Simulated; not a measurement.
## How much does Mg in Cu(100), 2x2 scatter?

Aim: the resistance that Mg in Cu(100), 2x2 adds to the host.

Program: an electronic-structure code. Level of theory: plane-wave DFT, PBE, PAW files; ballistic transport by layer matching (Landauer), zero bias; PAW set soft_1, in the first sound run; inputs show where later runs differ. Results are calculated unless marked as measured.

## (1) The structure

The cell holds 56 atoms: 55 Cu and 1 Mg. Cell: a = 5.112 Å, b = 5.112 Å, c = 25.305 Å, α = 90.0°, β = 90.0°, γ = 90.0°. It derives from Cu. Regions: lead, 32 atoms (32 Cu); scattering region, 24 atoms (23 Cu and 1 Mg). The structure is stacked along c, and the current runs across the ab planes.

## (2) Transmission at ideal sites

The defect sits in one plane of the supercell, all atoms on ideal sites; the layers about the cell's end are the lead. The mesh across the current, 10×10, is finer than the density's, because channels open and close sharply across the zone. Energies from -0.1 to 0.1 eV in steps of 0.05 eV are too few for the program's thermal sum, so it prints no conductance; for a metal the transmission near the Fermi level serves, at a fraction of the cost.

The input, input.yaml:

```yaml
crystal:
  lattice:
    - [5.1123254594, 0.0, 0.0]
    - [0.0, 5.1123254594, 0.0]
    - [0.0, 0.0, 25.30472]
  atoms:
    - { symbol: Cu, position: [0.0, 0.0, 0.0357142857] }
    - { symbol: Cu, position: [0.0, 0.5, 0.0357142857] }
    - { symbol: Cu, position: [0.5, 0.0, 0.0357142857] }
    - { symbol: Cu, position: [0.5, 0.5, 0.0357142857] }
    - { symbol: Cu, position: [0.25, 0.25, 0.1071428571] }
    - { symbol: Cu, position: [0.25, 0.75, 0.1071428571] }
    - { symbol: Cu, position: [0.75, 0.25, 0.1071428571] }
    - { symbol: Cu, position: [0.75, 0.75, 0.1071428571] }
    - { symbol: Cu, position: [0.0, 0.0, 0.1785714286] }
    - { symbol: Cu, position: [0.0, 0.5, 0.1785714286] }
    - { symbol: Cu, position: [0.5, 0.0, 0.1785714286] }
    - { symbol: Cu, position: [0.5, 0.5, 0.1785714286] }
    - { symbol: Cu, position: [0.25, 0.25, 0.25] }
    - { symbol: Cu, position: [0.25, 0.75, 0.25] }
    - { symbol: Cu, position: [0.75, 0.25, 0.25] }
    - { symbol: Cu, position: [0.75, 0.75, 0.25] }
    - { symbol: Cu, position: [0.0, 0.0, 0.3214285714] }
    - { symbol: Cu, position: [0.0, 0.5, 0.3214285714] }
    - { symbol: Cu, position: [0.5, 0.0, 0.3214285714] }
    - { symbol: Cu, position: [0.5, 0.5, 0.3214285714] }
    - { symbol: Cu, position: [0.25, 0.25, 0.3928571429] }
    - { symbol: Cu, position: [0.25, 0.75, 0.3928571429] }
    - { symbol: Cu, position: [0.75, 0.25, 0.3928571429] }
    - { symbol: Cu, position: [0.75, 0.75, 0.3928571429] }
    - { symbol: Cu, position: [0.0, 0.0, 0.4642857143] }
    - { symbol: Cu, position: [0.0, 0.5, 0.4642857143] }
    - { symbol: Cu, position: [0.5, 0.0, 0.4642857143] }
    - { symbol: Cu, position: [0.5, 0.5, 0.4642857143] }
    - { symbol: Mg, position: [0.25, 0.25, 0.5357142857] }
    - { symbol: Cu, position: [0.25, 0.75, 0.5357142857] }
    - { symbol: Cu, position: [0.75, 0.25, 0.5357142857] }
    - { symbol: Cu, position: [0.75, 0.75, 0.5357142857] }
    - { symbol: Cu, position: [0.0, 0.0, 0.6071428571] }
    - { symbol: Cu, position: [0.0, 0.5, 0.6071428571] }
    - { symbol: Cu, position: [0.5, 0.0, 0.6071428571] }
    - { symbol: Cu, position: [0.5, 0.5, 0.6071428571] }
    - { symbol: Cu, position: [0.25, 0.25, 0.6785714286] }
    - { symbol: Cu, position: [0.25, 0.75, 0.6785714286] }
    - { symbol: Cu, position: [0.75, 0.25, 0.6785714286] }
    - { symbol: Cu, position: [0.75, 0.75, 0.6785714286] }
    - { symbol: Cu, position: [0.0, 0.0, 0.75] }
    - { symbol: Cu, position: [0.0, 0.5, 0.75] }
    - { symbol: Cu, position: [0.5, 0.0, 0.75] }
    - { symbol: Cu, position: [0.5, 0.5, 0.75] }
    - { symbol: Cu, position: [0.25, 0.25, 0.8214285714] }
    - { symbol: Cu, position: [0.25, 0.75, 0.8214285714] }
    - { symbol: Cu, position: [0.75, 0.25, 0.8214285714] }
    - { symbol: Cu, position: [0.75, 0.75, 0.8214285714] }
    - { symbol: Cu, position: [0.0, 0.0, 0.8928571429] }
    - { symbol: Cu, position: [0.0, 0.5, 0.8928571429] }
    - { symbol: Cu, position: [0.5, 0.0, 0.8928571429] }
    - { symbol: Cu, position: [0.5, 0.5, 0.8928571429] }
    - { symbol: Cu, position: [0.25, 0.25, 0.9642857143] }
    - { symbol: Cu, position: [0.25, 0.75, 0.9642857143] }
    - { symbol: Cu, position: [0.75, 0.25, 0.9642857143] }
    - { symbol: Cu, position: [0.75, 0.75, 0.9642857143] }
kpoints:
  mp_grid: { grid: [4, 4, 1] }
hamiltonian:
  xc: pbe
  pseudopotentials: { kind: paw, paw: { folder: soft_1 } }
scf:
  occupations: { method: fermi_dirac, width: 0.1 }
output:
  transmission: { leads: [[0, 4]], kmesh: [10, 10], e_range: [-0.1, 0.1], de: 0.05 }
  write_potential: true
  write_density: true
  volumetric_format: npy
  elf: true
```

Launch:

```bash
$ dft run input.yaml --threads 4 --pin off --max-ram 15360MiB --backend cpu --events-out ev --progress --plain --runs-dir out
```

Numbers of over 12 decimals in the logs are rounded to 6 here.

Log:

```text
Engine: dft, aarch64-unknown-linux-gnu
Pseudopotentials: kind: paw
Pseudopotential: Cu, paw, valence charge 19, recommended cutoff 420 eV (normal), soft_1/Cu.paw
Pseudopotential: Mg, paw, valence charge 10, recommended cutoff 420 eV (normal), soft_1/Mg.paw
Functional definition: PBE
  parameter kappa = 0.804
  parameter beta = 0.066725
  exchange = pbe_x(kappa = kappa, mu = beta*pi^2/3)
  correlation = pbe_c(beta = beta)
Crystal: 56 atoms, lattice volume = 661.361 Å³
Basis set: ecut = 420 eV, 12885 PW (Γ)
Bands: 633, of which v1, the nominal top of the filled ones, is band 528 counted from 1 (527 counted from 0)
Symmetry: 16 space group operations
Space group: P4/mmm (ITA 123), of the structure as read, at distance tolerance 8.7e-5 Å
k-points: 6 of 16
Non-local potential: Cu, projectors of the file, l = 0: 3, l = 1: 2, l = 2: 3, l = 3: 1
Non-local potential: Mg, projectors of the file, l = 0: 3, l = 1: 2, l = 2: 1
PAW form: soft (Blöchl's): semilocal exchange-correlation on the pseudo side does not see the compensation charge
PAW one-centre angular grid: Cu, 590 points (default); XC on 64 Gauss nodes
PAW one-centre angular grid: Mg, 110 points (default); XC on 64 Gauss nodes
Initial density: superposition of atomic densities (chi_scale 0.1, normalization cell, long waves 36 % of neutral atoms (reshape's long-wave potential 1.36 eV rms, cloud 2.73 Å wide))
Initial wavefunctions: pseudopotential atomic-orbital guess
Functional: x = pbe(κ = 0.804, μ = 0.219515), c = pbe(β = 0.066725)
SCF iter   1: F=—  HF=-366374.029779 eV  |F-HF|=—  |Δ(HF+E_count)|=         —  Δρ=3.02e-1  dr2=1.59e3  ethr=3.10e-3  ⟨swp⟩=4.8  Hψ=12724  notcnv=0  defer=48
preconditioner: auto → Kerker (q_TF=auto, 2.949 Å⁻¹)  [metal: Δε(μ)=0.027 eV  Ē_g=9.044 eV  σ=0.100 eV  W_gap=0.07  n_scr=306 (ndim 8)  ℏωp=35.6 eV  f_vac=0.000  D(μ)=38.07/eV (n_scr^D=380)]
SCF iter   2: F=—  HF=-366325.693487 eV  |F-HF|=—  |Δ(HF+E_count)|=    4.83e1  Δρ=1.06e-1  dr2=6.87e2  ethr=3.10e-3  ⟨swp⟩=2.0  Hψ=7231  notcnv=0  defer=443
SCF iter   3: F=—  HF=-366314.836560 eV  |F-HF|=—  |Δ(HF+E_count)|=    1.09e1  Δρ=6.33e-2  dr2=2.54e2  ethr=3.10e-3  ⟨swp⟩=2.0  Hψ=6167  notcnv=0  defer=457
SCF iter   4: F=—  HF=-366309.802435 eV  |F-HF|=—  |Δ(HF+E_count)|=    5.03e0  Δρ=2.71e-2  dr2=1.41e2  ethr=3.10e-3  ⟨swp⟩=2.7  Hψ=5345  notcnv=0  defer=457
SCF iter   5: F=—  HF=-366309.815575 eV  |F-HF|=—  |Δ(HF+E_count)|=   1.31e-2  Δρ=1.38e-2  dr2=6.50e1  ethr=3.10e-3  ⟨swp⟩=2.0  Hψ=4284  notcnv=0  defer=470
SCF iter   6: F=—  HF=-366308.646068 eV  |F-HF|=—  |Δ(HF+E_count)|=    1.17e0  Δρ=1.49e-2  dr2=8.71e0  ethr=3.10e-3  ⟨swp⟩=2.0  Hψ=3604  notcnv=0  defer=470
SCF iter   7: F=—  HF=-366308.670700 eV  |F-HF|=—  |Δ(HF+E_count)|=   2.46e-2  Δρ=8.16e-3  dr2=1.57e0  ethr=8.26e-4  ⟨swp⟩=2.0  Hψ=4277  notcnv=0  defer=466
SCF iter   8: F=—  HF=-366308.615615 eV  |F-HF|=—  |Δ(HF+E_count)|=   5.51e-2  Δρ=2.29e-3  dr2=2.41e-1  ethr=1.49e-4  ⟨swp⟩=1.0  Hψ=3331  notcnv=0  defer=466
SCF iter   9: F=—  HF=-366308.618244 eV  |F-HF|=—  |Δ(HF+E_count)|=   2.63e-3  Δρ=6.30e-4  dr2=1.84e-2  ethr=2.29e-5  ⟨swp⟩=1.0  Hψ=3331  notcnv=0  defer=466
SCF iter  10: F=—  HF=-366308.617897 eV  |F-HF|=—  |Δ(HF+E_count)|=   3.47e-4  Δρ=6.74e-4  dr2=2.49e-2  ethr=1.74e-6  ⟨swp⟩=1.8  Hψ=3639  notcnv=0  defer=466
SCF iter  11: F=—  HF=-366308.617504 eV  |F-HF|=—  |Δ(HF+E_count)|=   3.93e-4  Δρ=2.47e-4  dr2=6.30e-4  ethr=1.74e-6  ⟨swp⟩=1.0  Hψ=3500  notcnv=0  defer=466
SCF iter  12: F=—  HF=-366308.617530 eV  |F-HF|=—  |Δ(HF+E_count)|=   2.59e-5  Δρ=2.34e-4  dr2=7.48e-4  ethr=5.97e-8  ⟨swp⟩=2.0  Hψ=6189  notcnv=0  defer=466
SCF iter  13: F=—  HF=-366308.617480 eV  |F-HF|=—  |Δ(HF+E_count)|=   4.94e-5  Δρ=3.93e-5  dr2=5.41e-5  ethr=5.97e-8  ⟨swp⟩=2.0  Hψ=4737  notcnv=0  defer=466
SCF iter  14: F=—  HF=-366308.617680 eV  |F-HF|=—  |Δ(HF+E_count)|=   1.99e-4  Δρ=2.05e-5  dr2=5.49e-6  ethr=5.12e-9  ⟨swp⟩=1.2  Hψ=3402  notcnv=0  defer=466
SCF iter  15: F=—  HF=-366308.617679 eV  |F-HF|=—  |Δ(HF+E_count)|=   1.87e-7  Δρ=1.72e-5  dr2=3.47e-6  ethr=5.20e-10  ⟨swp⟩=2.0  Hψ=5015  notcnv=0  defer=466
SCF iter  16: F=—  HF=-366308.617679 eV  |F-HF|=—  |Δ(HF+E_count)|=   2.58e-8  Δρ=7.20e-6  dr2=2.88e-7  ethr=3.29e-10  ⟨swp⟩=2.0  Hψ=4968  notcnv=0  defer=466
SCF iter  17: F=-366308.617679 eV  HF=-366308.617679 eV  |F-HF|=5.24e-9  |Δ(HF+E_count)|=   8.44e-8  Δρ=1.69e-6  dr2=1.44e-8  ethr=9.48e-12  ⟨swp⟩=7.8  Hψ=13728  notcnv=0
SCF 1 converged in 17 iterations: F = -366308.617679 eV  dr2 = 1.44e-8
  greatest PAW one-centre occupation: 1.000 electrons in one spin orbital (limit 2), on the Mg atom at site 28 (counted from 0), in its partial waves of l = 0
transmission: 87 of 840 steps passed
transmission: 171 of 840 steps passed
[...]
transmission: 840 of 840 steps passed
SCF converged after 17 iterations
Free energy (F): -366308.617679 eV
Harris-Foulkes:  -366308.617679 eV  (|F-HF|=5.24e-9)
Internal energy: -366307.861811 eV  (E = F + TS)
E sigma→0 (E₀):  -366308.239745 eV
Entropy (-TS):   -0.755868 eV (-13.498 meV/atom)
Fermi energy:    16.332970 eV
--- Per-component energies (eV) ---
  E_band       = -20528.968945
  E_kinetic    = 14475.930701
  E_local      = -250878.838987  (includes V_loc(G=0)·N_el)
  E_nonlocal   = 49125.542221
  E_hartree    = 106244.232269
  E_xc         = -3826.629388
  E_vxc        = -4941.430554  (∫ρ·V_xc dr)
  E_paw        = -100114.064802  (= ΣΔE_a)
  E_vpaw       = -40798.684812  (= ΣTr[D̂ρ^β])
  E_aug_tail   = 0.056388  (compensation charges beyond the density's cutoff)
  E_ewald      = -181334.090213
  E_smearing   = -0.755868  (= −TS)
  E_closure    = 0.000000  (closes the sum)
  Σ components = -366308.617679   (vs F -366308.617679, Δ=0.00e0)
--- Band table (eV; the first three rows and the last of 6) ---
  k-point 0: bands = [... 524 lower, 15.7903, 15.7964, 15.8792, 15.8958, 15.9162, 15.9162, 15.9552, 15.9552, ... 101 higher]
  k-point 1: bands = [... 524 lower, 16.1525, 16.2387, 16.2396, 16.2599, 16.2728, 16.4106, 16.4107, 16.4610, ... 101 higher]
  k-point 2: bands = [... 524 lower, 16.6993, 16.6999, 16.7101, 16.7117, 16.7347, 16.7383, 16.7498, 16.7550, ... 101 higher]
  k-point 5: bands = [... 524 lower, 15.5382, 15.5435, 15.5522, 16.4414, 16.4414, 16.4781, 16.5259, 16.5371, ... 101 higher]
--- Transmission ---
  basis      : 225 plane waves across, 40 finite elements along
  points     : 21, standing for a mesh of 10 x 10
  energies   : 5 from -0.100000 to 0.100000 eV about the Fermi level, 0.050000 eV apart; the leads are filled to 0.000000 eV, and channels, transmission and decay are at 0.000000 eV
  crystal 0  : Cu4, at the sites [0, 4], period 1.8075 Å, over 23.50 Å; its Hamiltonian steps by up to 0.8 meV
    offset         : up to 0.0000 Å between an atom of the period and one for which it stands
    channels       : 3.650000e0 a spin
    conductance    : none, the energies end too early or step too widely for 300 K: set another output.transmission.e_range or a lower de, or, where they end at an eighth of basis.ecutwfc, a higher one
  junction   : crystal 0 to crystal 0, 1.11 to 24.61 Å
    transmission   : 3.466445e0 a spin
    conductance    : none, the energies end too early or step too widely for 300 K: set another output.transmission.e_range or a lower de, or, where they end at an eighth of basis.ecutwfc, a higher one
```

Elapsed: 5.7 min, on 4 threads of Arm Neoverse V1, shared host; peak memory 7.3 GiB.

Reading the cycles: dr2 is the Hartree energy of the density residual (eV), the measure of convergence; HF is the Harris–Foulkes estimate of the energy, which meets the free energy F at convergence.

This run has no spin polarisation although its electron count is odd.

Numbers from this step:

- free energy: -366308.6177 eV
- energy at zero smearing: -366308.2397 eV
- Fermi energy: 16.33 eV
- cell area: 26.14 Å²
- transmission per spin nearest the Fermi level: 3.466
- open channels per spin nearest the Fermi level: 3.65
- step of the lead's potential: 0.8 meV

Per spin. Table of transmission, zone mean by energy, zero at the Fermi level:

| energy (eV) | transmission, zone mean |
| --- | --- |
| -0.1000 | 3.44 |
| -0.0500 | 3.45 |
| 0.0000 | 3.47 |
| 0.0500 | 3.49 |
| 0.1000 | 3.49 |

Per spin. Table of open channels, zone mean, lead by energy, zero at the Fermi level:

| energy (eV) | open channels, zone mean, lead |
| --- | --- |
| -0.1000 | 3.57 |
| -0.0500 | 3.57 |
| 0.0000 | 3.65 |
| 0.0500 | 3.65 |
| 0.1000 | 3.65 |

Transmission over k1 and k2. At 0.0000 eV from the Fermi level.

Ten even steps from '_' (1.00) to '@' (3.95):
```
@@@@@@@@@@==@@@@@@@@
@@@@@@@@@@%%@@@@@@@@
@@@@@@@@**--**@@@@@@
@@@@@@****::****@@@@
::==%%--::__::--%%==
@@@@@@****::****@@@@
@@@@@@@@**--**@@@@@@
@@@@@@@@@@%%@@@@@@@@
@@@@@@@@@@==@@@@@@@@
@@@@@@@@@@::@@@@@@@@
```
Columns: k1 (b1) from -0.5 to 0.4; rows upwards: k2 (b2) from -0.5 to 0.4.

Open channels over k1 and k2. At 0.0000 eV from the Fermi level.

Ten even steps from '_' (1.00) to '@' (4.00):
```
@@@@@@@@@@@@@@@@@@@@
@@@@@@@@@@@@@@@@@@@@
@@@@@@@@**--**@@@@@@
@@@@@@****--****@@@@
--@@@@----__----@@@@
@@@@@@****--****@@@@
@@@@@@@@**--**@@@@@@
@@@@@@@@@@@@@@@@@@@@
@@@@@@@@@@@@@@@@@@@@
@@@@@@@@@@--@@@@@@@@
```
Columns: k1 (b1) from -0.5 to 0.4; rows upwards: k2 (b2) from -0.5 to 0.4.

ELF in the ca plane at fractional y = 0.250, with atoms of Cu and Mg within 0.2 Å of it. It is the smooth field of the valence electrons, not physical close to the nuclei.

Ten even steps from '0' (0.08) to '9' (0.58), each cell a mean:
```
23321123322332212332344322344323321123322332
33211112333321111233332111123333211112333321
32115611233211561123321156112332116611233211
32118921233211892123321189212332119921233211
33212211233311221123332122123333112211333311
23321112332332111233343211234333311112322331
23432234322343223432345433454323432234322343
23321123322332112333345200254333321123322332
33211112333321111233442022024433211112333321
32115611233211561123440333303433116611233211
32118921233211892123440322403432119921233211
33212211233311221133441144104433112211333311
23321112332331111233344000034333311112322331
23432234322343223432345433454323432234322343
```
Columns run along c (16.0 Å, from fractional 0.18 to 0.82 of the cell), rows up along a (5.1 Å). Atoms in or near the plane, at fractional coordinates: Cu at (0.25, 0.25), Cu at (0.25, 0.75), Cu at (0.39, 0.25), Cu at (0.39, 0.75), Mg at (0.54, 0.25), Cu at (0.54, 0.75), Cu at (0.68, 0.25), Cu at (0.68, 0.75).

Valence density in the ca plane at fractional y = 0.250, with atoms of Cu and Mg within 0.2 Å of it. It is the smooth field of the valence electrons, not physical close to the nuclei.

Ten steps, logarithmic in the rise over the least value, from '0' (0 e/Å³) to '9' (42 e/Å³), each cell a mean:
```
00000100000000010000000011000000001100000000
00024420000002442000000244200000024420000002
00148951000015895100001588510000158851000014
00159961000015996100001599610000159961000015
00036741000003663100000366410000036631000013
00012210000001221000000122100000012210000001
00000000000000000000000000000000000000000000
00000100000000010000000000000000001100000000
00024420000002442000000023000000024420000002
00148951000015895100000377400000158851000014
00159961000015996100000488400000159961000015
00036741000003663100000255200000036631000013
00012210000001221000000000000000012210000001
00000000000000000000000000000000000000000000
```
Columns run along c (16.0 Å, from fractional 0.18 to 0.82 of the cell), rows up along a (5.1 Å). Atoms in or near the plane, at fractional coordinates: Cu at (0.25, 0.25), Cu at (0.25, 0.75), Cu at (0.39, 0.25), Cu at (0.39, 0.75), Mg at (0.54, 0.25), Cu at (0.54, 0.75), Cu at (0.68, 0.25), Cu at (0.68, 0.75).

Electrostatic potential energy in the ca plane at fractional y = 0.250, with atoms of Cu and Mg within 0.2 Å of it. With pseudopotentials it is smooth inside the atoms' cores, unlike the true potential.

Ten even steps from '0' (-54 eV) to '9' (19 eV), each cell a mean:
```
99998899999999889999999988999999998899999999
99974479999997447999999744799999974479999997
99840038999984003899998400389999840038999984
99830037999983003799998300389999830038999983
99962258999985225899998522589999952258999985
99987789999998778999999877899999987789999998
99999999999999999999999999999999999999999999
99998899999999889999999988999999998899999999
99974479999997447999999755799999974479999997
99840038999984003899998400489999840038999984
99830037999983003799998300389999830038999983
99962258999985225899998622689999952258999985
99987789999998778999999877899999987789999998
99999999999999999999999999999999999999999999
```
Columns run along c (16.0 Å, from fractional 0.18 to 0.82 of the cell; values clipped at the 3rd and 97th percentile), rows up along a (5.1 Å). Atoms in or near the plane, at fractional coordinates: Cu at (0.25, 0.25), Cu at (0.25, 0.75), Cu at (0.39, 0.25), Cu at (0.39, 0.75), Mg at (0.54, 0.25), Cu at (0.54, 0.75), Cu at (0.68, 0.25), Cu at (0.68, 0.75).

Over the solved energies the transmission per spin lies between 3.44 and 3.49, out of 3.62 channels of the lead on average (up to 3.65).

## (3) Resistance at ideal sites

This step: plane-wave DFT, PBE, PAW files; ballistic transport by layer matching (Landauer), zero bias; area resistance of the defect plane and resistivity an atomic per cent; PAW set soft_1.

Numbers from this step:

```yaml
area_resistance: 0.04129 fΩ m²
t_over_the_leads_mean_channel_count: 0.9575
resistivity_per_at_scaled_from_this_dense_plane_with_the_factor_3_over_4_for_isotropic_scattering: 0.6853 µΩ cm
```

Averaged over the energies near the Fermi level, 95.8 % of the channels pass, which makes 0.0413 fΩ m².

By hand, with T and the leads' channels N averaged over the energies near the Fermi level: RA = A (h/2e²)(1/T − 1/N) = 26.14×10⁻²⁰ m² × 12 906 Ω × (1/3.469 − 1/3.623) = 0.0413 fΩ m². Per atomic per cent: RA × A / V_atom × 0.01 × 3/4 = 0.685 µΩ cm, with the host's V_atom = 11.81 Å³.

[end of part 1 of 3]

[Logs are printed without paths, hosts, clocks, repeated set-up lines and the standing remarks that a program may print on its own settings, such as how far it seeks lower states.]

[Hosts, paths, dates, database ids (printed as entryN), source tags and the programs' standing remarks are cut or masked in the printed files.]
